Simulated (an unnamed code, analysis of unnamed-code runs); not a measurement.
**U centre (hydride ion on a halide site) in LiF: local vibrational mode, r2SCAN**

How near does this set-up come to the measured local vibrational mode? Subject: U centre (hydride ion on a halide site) in LiF. Set-up: r2SCAN, 64-site cell, r2SCAN lattice, 500 eV, k: the single point 1/4 1/4 1/4, anharmonic cut along the mode. The model is a cell of 64 host atoms with 1 F taken out and 1 H put in. The frequencies come from force constants among the defect atom and its neighbours, with the masses of the isotopes named. A meta-GGA costs about twice a GGA and mends lattice constants and part of the gap.

Measured beforehand: Threefold local mode of H-: 1024 cm⁻¹, by infrared absorption (4.2-77 K) (quoted in “Electronic Absorption and Internal and External Vibrational Data of Atomic and Molecular Ions Doped in Alkali Halide Crystals (NSRDS-NBS 52)”, 1974, S. C. Jain, A. V. R. Warrier, S. K. Agarwal, quoting earlier work (1969)). Threefold local mode of D-: 746 cm⁻¹, by infrared absorption (4.2-77 K) (quoted in “Electronic Absorption and Internal and External Vibrational Data of Atomic and Molecular Ions Doped in Alkali Halide Crystals (NSRDS-NBS 52)”, 1974, S. C. Jain, A. V. R. Warrier, S. K. Agarwal, quoting earlier work (1969)). The runs below try to reproduce this.

Program: the unnamed code. Level of theory: plane-wave PAW DFT, r2SCAN; relaxation of all atoms of a defect supercell. Results are calculated unless marked as measured.

### 1. Set-up

The cell holds 64 atoms: 32 Li, 31 F and 1 H. Its edges and angles: a = 7.980 Å, b = 7.980 Å, c = 7.980 Å, α = 90.0°, β = 90.0°, γ = 90.0°. It derives from LiF (space group Fm-3m). Nearest the centre at fractional (0.250, 0.500, 0.500): H31 at 0.00 Å, Li12 at 1.99 Å, Li19 at 1.99 Å, Li25 at 1.99 Å, Li28 at 1.99 Å, Li27 at 1.99 Å, Li57 at 1.99 Å, F14 at 2.82 Å.

The host's primitive cell comes from a first run (plane-wave PAW DFT, r2SCAN; relaxation of the host's cell and atoms): vectors of 2.821, 2.821 and 2.821 Å. That is 7.94 Å³ an atom, 2.8 % under the diffraction cell's volume. The supercell is built on it.

### 2. Relaxation, charge 0

Every later number rests on the structure around the defect, so the atoms are relaxed at the host's lattice first.

File relax/input.yaml:

```yaml
relax:
  f_tol: 0.01
  max_steps: 80
  escape_saddle: false
crystal:
  lattice:
    - [7.97957509, 0.0, 0.0]
    - [0.0, 7.97957509, 0.0]
    - [0.0, 0.0, 7.97957509]
  atoms:
    - { symbol: Li, position: [0.0, 0.0, 0.0] }
    - { symbol: Li, position: [0.0, 0.25, 0.25] }
    - { symbol: Li, position: [0.25, 0.0, 0.25] }
    - { symbol: Li, position: [0.25, 0.25, 0.0] }
    - { symbol: F, position: [0.0, 0.0, 0.25] }
    - { symbol: F, position: [0.0, 0.25, 0.0] }
    - { symbol: F, position: [0.25, 0.0, 0.0] }
    - { symbol: F, position: [0.25, 0.25, 0.25] }
    - { symbol: Li, position: [0.0, 0.0, 0.5] }
    - { symbol: Li, position: [0.0, 0.25, 0.75] }
    - { symbol: Li, position: [0.25, 0.0, 0.75] }
    - { symbol: Li, position: [0.25, 0.25, 0.5] }
    - { symbol: F, position: [0.0, 0.0, 0.75] }
    - { symbol: F, position: [0.0, 0.25, 0.5] }
    - { symbol: F, position: [0.25, 0.0, 0.5] }
    - { symbol: F, position: [0.25, 0.25, 0.75] }
    - { symbol: Li, position: [0.0, 0.5, 0.0] }
    - { symbol: Li, position: [0.0, 0.75, 0.25] }
    - { symbol: Li, position: [0.25, 0.5, 0.25] }
    - { symbol: Li, position: [0.25, 0.75, 0.0] }
    - { symbol: F, position: [0.0, 0.5, 0.25] }
    - { symbol: F, position: [0.0, 0.75, 0.0] }
    - { symbol: F, position: [0.25, 0.5, 0.0] }
    - { symbol: F, position: [0.25, 0.75, 0.25] }
    - { symbol: Li, position: [0.0, 0.5, 0.5] }
    - { symbol: Li, position: [0.0, 0.75, 0.75] }
    - { symbol: Li, position: [0.25, 0.5, 0.75] }
    - { symbol: Li, position: [0.25, 0.75, 0.5] }
    - { symbol: F, position: [0.0, 0.5, 0.75] }
    - { symbol: F, position: [0.0, 0.75, 0.5] }
    - { symbol: H, position: [0.25, 0.5, 0.5] }
    - { symbol: F, position: [0.25, 0.75, 0.75] }
    - { symbol: Li, position: [0.5, 0.0, 0.0] }
    - { symbol: Li, position: [0.5, 0.25, 0.25] }
    - { symbol: Li, position: [0.75, 0.0, 0.25] }
    - { symbol: Li, position: [0.75, 0.25, 0.0] }
    - { symbol: F, position: [0.5, 0.0, 0.25] }
    - { symbol: F, position: [0.5, 0.25, 0.0] }
    - { symbol: F, position: [0.75, 0.0, 0.0] }
    - { symbol: F, position: [0.75, 0.25, 0.25] }
    - { symbol: Li, position: [0.5, 0.0, 0.5] }
    - { symbol: Li, position: [0.5, 0.25, 0.75] }
    - { symbol: Li, position: [0.75, 0.0, 0.75] }
    - { symbol: Li, position: [0.75, 0.25, 0.5] }
    - { symbol: F, position: [0.5, 0.0, 0.75] }
    - { symbol: F, position: [0.5, 0.25, 0.5] }
    - { symbol: F, position: [0.75, 0.0, 0.5] }
    - { symbol: F, position: [0.75, 0.25, 0.75] }
    - { symbol: Li, position: [0.5, 0.5, 0.0] }
    - { symbol: Li, position: [0.5, 0.75, 0.25] }
    - { symbol: Li, position: [0.75, 0.5, 0.25] }
    - { symbol: Li, position: [0.75, 0.75, 0.0] }
    - { symbol: F, position: [0.5, 0.5, 0.25] }
    - { symbol: F, position: [0.5, 0.75, 0.0] }
    - { symbol: F, position: [0.75, 0.5, 0.0] }
    - { symbol: F, position: [0.75, 0.75, 0.25] }
    - { symbol: Li, position: [0.5, 0.5, 0.5] }
    - { symbol: Li, position: [0.5, 0.75, 0.75] }
    - { symbol: Li, position: [0.75, 0.5, 0.75] }
    - { symbol: Li, position: [0.75, 0.75, 0.5] }
    - { symbol: F, position: [0.5, 0.5, 0.75] }
    - { symbol: F, position: [0.5, 0.75, 0.5] }
    - { symbol: F, position: [0.75, 0.5, 0.5] }
    - { symbol: F, position: [0.75, 0.75, 0.75] }
basis:
  ecutwfc: 500
  xc_grid: 2
hamiltonian:
  xc: r2scan
kpoints:
  mp_grid: { grid: [1, 1, 1], shift: [0.25, 0.25, 0.25] }
scf:
  occupations: { method: fermi_dirac, width: 0.01 }
  max_iter: 120
output:
  forces: true
checkpoint:
  write: "../relax.run"
  compress: false
  write_wavefunctions: true
  write_every: 100000
```

Started as:

```
dft run input.yaml --threads 2 --pin off --max-ram 3768MiB --backend cpu --events-out ev --progress --plain --runs-dir out
```

Numbers of over 12 decimals in the logs are rounded to 6 here.

The log of the run:

```text
[... repeated set-up lines and file paths are left out, and long positions are rounded to six places ...]
Engine: dft, x86_64-unknown-linux-gnu
Pseudopotentials: kind: paw
Pseudopotential: Li, paw, valence charge 3, recommended cutoff 500 eV (meta_gga), Li.paw
Pseudopotential: F, paw, valence charge 7, recommended cutoff 500 eV (meta_gga), F.paw
Pseudopotential: H, paw, valence charge 1, recommended cutoff 500 eV (meta_gga), H.paw
Functional definition: r2SCAN
  parameter k0 = 0.174
  parameter k1 = 0.065
  parameter a1 = 4.9479
  exchange = r2scan_x(k0 = k0, k1 = k1, a1 = a1)
  correlation = r2scan_c
Crystal: 64 atoms, lattice volume = 508.088 Å³
Basis set: ecut = 500 eV, 12965 PW (Γ), exchange–correlation on 120×120×120 points (8 copies of the dense FFT grid, shifted against one another)
Bands: 221, of which v1, the nominal top of the filled ones, is band 157 counted from 1 (156 counted from 0)
Symmetry: 12 space group operations
k-points: 1
Non-local potential: Li, projectors of the file, l = 0: 3, l = 1: 2, l = 2: 1
Non-local potential: F, projectors of the file, l = 0: 2, l = 1: 2, l = 2: 1
Non-local potential: H, projectors of the file, l = 0: 2, l = 1: 1
PAW form: soft (Blöchl's): semilocal exchange-correlation on the pseudo side does not see the compensation charge
PAW frozen core: F, regenerated for the run's functional (the file was generated under x = pbe(κ = 0.804, μ = 0.219515), c = pbe(β = 0.066725))
PAW one-centre angular grid: Li, 302 points (default); XC on 327 of its mesh's 2665 points in the sphere
PAW one-centre angular grid: F, 302 points (default); XC on 160 Gauss nodes
PAW one-centre angular grid: H, 302 points (default); XC on 160 Gauss nodes
Initial density: superposition of atomic densities (neutral atoms: chi_scale 0, normalization atom), corrected by the library's trained network
Initial wavefunctions: pseudopotential atomic-orbital guess
Functional: x = r2scan, c = r2scan; τ floored in thin density (d = 2e-4 eV/Å³)
SCF iter   1: F=—  HF=-31788.816822 eV  |F-HF|=—  |Δ(HF+E_count)|=         —  Δρ=7.33e-3  dr2=2.41e-1  dr2_τ=1.06e0  ethr=1.77e-3  ⟨swp⟩=6.0  Hψ=966  notcnv=0  defer=24
preconditioner: auto → Resta (q_TF=auto, 2.518 Å⁻¹)  ε∞=2.4  [insulator: Δε(μ)=8.536 eV  Ē_g=21.915 eV  σ=0.010 eV  W_gap=1.00  n_scr=146 (ndim 8)  ℏωp=26.0 eV  f_vac=0.000  D(μ)=0.00/eV (n_scr^D=0)  ε∞_Penn≈2.4]
SCF iter   2: F=—  HF=-31790.179998 eV  |F-HF|=—  |Δ(HF+E_count)|=    1.36e0  Δρ=3.61e-3  dr2=2.85e-2  dr2_τ=6.46e-3  ethr=7.67e-5  ⟨swp⟩=3.0  Hψ=396  notcnv=0  defer=56
SCF iter   3: F=—  HF=-31790.180734 eV  |F-HF|=—  |Δ(HF+E_count)|=   7.36e-4  Δρ=1.26e-3  dr2=5.04e-3  dr2_τ=6.20e-4  ethr=9.08e-6  ⟨swp⟩=2.0  Hψ=173  notcnv=0  defer=56
SCF iter   4: F=—  HF=-31790.179891 eV  |F-HF|=—  |Δ(HF+E_count)|=   8.43e-4  Δρ=1.76e-4  dr2=6.56e-5  dr2_τ=1.56e-5  ethr=1.60e-6  ⟨swp⟩=2.0  Hψ=267  notcnv=0  defer=56
SCF iter   5: F=—  HF=-31790.179545 eV  |F-HF|=—  |Δ(HF+E_count)|=   3.46e-4  Δρ=3.96e-5  dr2=4.18e-6  dr2_τ=9.45e-7  ethr=2.09e-8  ⟨swp⟩=2.0  Hψ=279  notcnv=0  defer=56
SCF iter   6: F=-31790.179546 eV  HF=-31790.179547 eV  |F-HF|=4.02e-7  |Δ(HF+E_count)|=   1.36e-6  Δρ=1.49e-5  dr2=6.38e-7  dr2_τ=8.26e-8  ethr=7.96e-10  ⟨swp⟩=3.0  Hψ=521  notcnv=0
SCF 1 converged in 6 iterations: F = -31790.179546 eV  dr2 = 6.38e-7
  greatest PAW one-centre occupation: 0.999 electrons in one spin orbital (limit 2), on the Li atom at site 49 (counted from 0), in its partial waves of l = 0
relax step   1: F+E_penalty+E_count = -31790.17954611 eV  Δ(F+E_penalty+E_count) = +0.000e0 eV  max|allowed force component| = 4.341e-2 eV/Å  Δτ_max = 0.0000 Å  (6 SCF iters, dr2 threshold 2.50e-6 eV, accepted)
[... the SCF cycles and remarks between the steps are left out from here to the last step ...]
relax step   2: F+E_penalty+E_count = -31790.18021670 eV  Δ(F+E_penalty+E_count) = -6.706e-4 eV  max|allowed force component| = 2.366e-2 eV/Å  Δτ_max = 0.0032 Å  (5 SCF iters, dr2 threshold 1.18e-7 eV, accepted)
SCF iter   1: F=—  HF=-31790.180581 eV  |F-HF|=—  |Δ(HF+E_count)|=         —  Δρ=3.80e-4  dr2=3.98e-4  dr2_τ=2.50e-3  ethr=1.32e-6  ⟨swp⟩=5.0  Hψ=555  notcnv=0  defer=56
SCF iter   2: F=—  HF=-31790.181008 eV  |F-HF|=—  |Δ(HF+E_count)|=   4.27e-4  Δρ=2.11e-4  dr2=1.36e-4  dr2_τ=1.39e-5  ethr=1.27e-7  ⟨swp⟩=2.0  Hψ=381  notcnv=0  defer=56
SCF iter   3: F=—  HF=-31790.181063 eV  |F-HF|=—  |Δ(HF+E_count)|=   5.47e-5  Δρ=4.85e-5  dr2=6.84e-6  dr2_τ=9.49e-7  ethr=4.33e-8  ⟨swp⟩=2.0  Hψ=259  notcnv=0  defer=56
SCF iter   4: F=—  HF=-31790.180692 eV  |F-HF|=—  |Δ(HF+E_count)|=   3.71e-4  Δρ=1.78e-5  dr2=9.92e-7  dr2_τ=9.29e-8  ethr=2.18e-9  ⟨swp⟩=2.0  Hψ=280  notcnv=0  defer=56
SCF iter   5: F=—  HF=-31790.180692 eV  |F-HF|=—  |Δ(HF+E_count)|=   2.46e-7  Δρ=6.79e-6  dr2=1.34e-7  dr2_τ=2.85e-8  ethr=3.16e-10  ⟨swp⟩=2.0  Hψ=296  notcnv=0  defer=56
SCF iter   6: F=-31790.180692 eV  HF=-31790.180692 eV  |F-HF|=1.83e-9  |Δ(HF+E_count)|=   6.70e-9  Δρ=2.86e-6  dr2=1.78e-8  dr2_τ=2.42e-9  ethr=3.18e-11  ⟨swp⟩=3.0  Hψ=513  notcnv=0
SCF 3 converged in 6 iterations: F = -31790.180692 eV  dr2 = 1.78e-8
relax step   3: F+E_penalty+E_count = -31790.18069185 eV  Δ(F+E_penalty+E_count) = -4.751e-4 eV  max|allowed force component| = 2.812e-3 eV/Å  Δτ_max = 0.0051 Å  (6 SCF iters, accepted)
NSCF: frozen V_eff on 1 k-points
the band table was solved once a step of the walk had ended and its energy, with any forces and stress, was formed, with the checks that follow a solve (974 applications of the Hamiltonian). They found nothing against the state; [...]
iter 1 solved again at ethr=5.68e-12 eV; its pass at ethr=3.10e-3 eV (dr2=1.78e-8 eV) is discarded
SCF iter   1: F=—  HF=-31790.180692 eV  |F-HF|=—  |Δ(HF+E_count)|=         —  Δρ=2.86e-6  dr2=1.78e-8  dr2_τ=2.43e-9  ethr=5.68e-12  ⟨swp⟩=1.0  Hψ=617  notcnv=0
SCF iter   2: F=-31790.180692 eV  HF=-31790.180692 eV  |F-HF|=5.38e-10  |Δ(HF+E_count)|=   2.27e-9  Δρ=1.32e-6  dr2=3.66e-9  dr2_τ=3.10e-10  ethr=5.68e-12  ⟨swp⟩=3.0  Hψ=398  notcnv=0
SCF 4 converged in 2 iterations: F = -31790.180692 eV  dr2 = 3.66e-9
NSCF: frozen V_eff on 1 k-points
the band table was solved once a step of the walk had ended and its energy, with any forces and stress, was formed, with the checks that follow a solve (744 applications of the Hamiltonian). They found nothing against the state; [...]
SCF converged after 2 iterations
Free energy (F): -31790.180692 eV
Harris-Foulkes:  -31790.180692 eV  (|F-HF|=5.38e-10)
Internal energy: -31790.180692 eV  (E = F + TS)
E sigma→0 (E₀):  -31790.180692 eV
Fermi energy:    7.048441 eV
--- Per-component energies (eV) ---
  E_band       = -4032.200651
  E_kinetic    = 7245.919756
  E_local      = -20188.703898  (includes V_loc(G=0)·N_el)
  E_nonlocal   = 1198.643942
  E_hartree    = 7122.736291
  E_xc         = -2846.424800
  E_vxc        = -4162.315101  (∫ρ·V_xc dr)
  E_paw        = -7000.583789  (= ΣΔE_a)
  E_vpaw       = -2672.266410  (= ΣTr[D̂ρ^β])
  E_aug_tail   = 0.035216  (compensation charges beyond the density's cutoff)
  E_vtau       = 301.013310  (kinetic-family band-sum trace: ∫τ·v_τ [+ j·A + Jᵃ·Aᵃ] dr)
  E_ewald      = -17320.830273
  E_core_change = -0.973137  (= ΣΔE_core)
  E_smearing   = -0.000000  (= −TS)
  E_closure    = 0.000000  (closes the sum)
  Σ components = -31790.180692   (vs F -31790.180692, Δ=0.00e0)
--- Forces (eV/Å), atoms counted from 1 ---
  atom   1  Li    -0.00198365    -0.00002356    -0.00002356
  atom   2  Li     0.00109925     0.00109925     0.00109925
  [... 9 atoms left out ...]
  atom  12  Li    -0.00000217    -0.00005076    -0.00000217
  [... 1 atom left out ...]
  atom  14  F      0.00041220     0.00041220    -0.00000911
  [... 4 atoms left out ...]
  atom  19  Li    -0.00000217    -0.00000217    -0.00005076
  [... 4 atoms left out ...]
  atom  24  F      0.00000000    -0.00039817     0.00039817
  atom  25  Li    -0.00005076    -0.00000217    -0.00000217
  [... 1 atom left out ...]
  atom  27  Li     0.00000217     0.00000217     0.00005076
  atom  28  Li     0.00000217     0.00005076     0.00000217
  [... 1 atom left out ...]
  atom  30  F      0.00039817    -0.00039817     0.00000000
  atom  31  H      0.00000000     0.00000000    -0.00000000
  [... 25 atoms left out ...]
  atom  57  Li     0.00005076     0.00000217     0.00000217
  [... 7 atoms left out ...]
  max |Σ_I F_I| component: 7.32e-19 eV/Å
--- Band table (eV) ---
  k-point 0: bands = ["-41.3549", "-41.3355", "-41.3355", "-41.3306", [... 213 left out ...] "20.0427", "20.0427", "20.1013", "20.1524"]
--- Relaxed structure (3 steps of the walk, 3 accepted, 0 SCFs on fresh bases) ---
  F+E_penalty+E_count = -31790.18069185 eV   max|allowed force component| = 2.812e-3 eV/Å
  atoms:
    - { symbol: Li, position: [5.05650978559984e-6, 1.9172246078992723e-7, 1.9172246078992961e-7] }
    - { symbol: Li, position: [7.826190489849899e-5, 0.250078, 0.250078] }
    [... 9 atoms left out ...]
    - { symbol: Li, position: [0.249980, 0.248965, 0.499980] }
    [... 1 atom left out ...]
    - { symbol: F, position: [-0.000182, 0.249818, 0.499988] }
    [... 4 atoms left out ...]
    - { symbol: Li, position: [0.249980, 0.499980, 0.248965] }
    [... 4 atoms left out ...]
    - { symbol: F, position: [0.25, 0.750176, 0.249824] }
    - { symbol: Li, position: [-0.001035, 0.499980, 0.499980] }
    [... 1 atom left out ...]
    - { symbol: Li, position: [0.250020, 0.500020, 0.751035] }
    - { symbol: Li, position: [0.250020, 0.751035, 0.500020] }
    [... 1 atom left out ...]
    - { symbol: F, position: [-0.000176, 0.750176, 0.5] }
    - { symbol: H, position: [0.25, 0.5, 0.5] }
    [... 25 atoms left out ...]
    - { symbol: Li, position: [0.501035, 0.500020, 0.500020] }
    [... 7 atoms left out ...]
```

Run time: 16 s. Hardware: 2 threads of Intel Xeon 6975P-C (Granite Rapids), shared host; peak memory 1.3 GiB.

Relaxation path:

```csv
step,energy less that of the first step (eV),largest force component (eV/Å)
1,0.0000,0.0434
2,-0.0007,0.0237
3,-0.0011,0.0028
```

Forces are held to the 12 operations that the run works with; a distortion that breaks them can't arise in this run.

Neighbours of H31 at the end:

```csv
atom,distance (Å)
Li28,2.003
Li27,2.003
Li12,2.003
Li19,2.003
Li25,2.003
Li57,2.003
F24,2.823
F30,2.823
F29,2.823
F46,2.823
F16,2.823
F53,2.823
F21,2.823
F8,2.823
F14,2.823
F61,2.823
```

This step gave:

- free energy: -31790.1807 eV

[end of part 1 of 2]

[Logs are printed without paths, hosts, clocks, repeated set-up lines and the standing remarks that a program may print on its own settings, such as how far it seeks lower states.]

[Hosts, paths, dates, database ids (printed as entryN), source tags and the programs' standing remarks are cut or masked in the printed files.]

[For some hosts the program warned that the k-mesh of the response run may be too coarse for force constants and the static dielectric constant; such warnings are not shown here.]
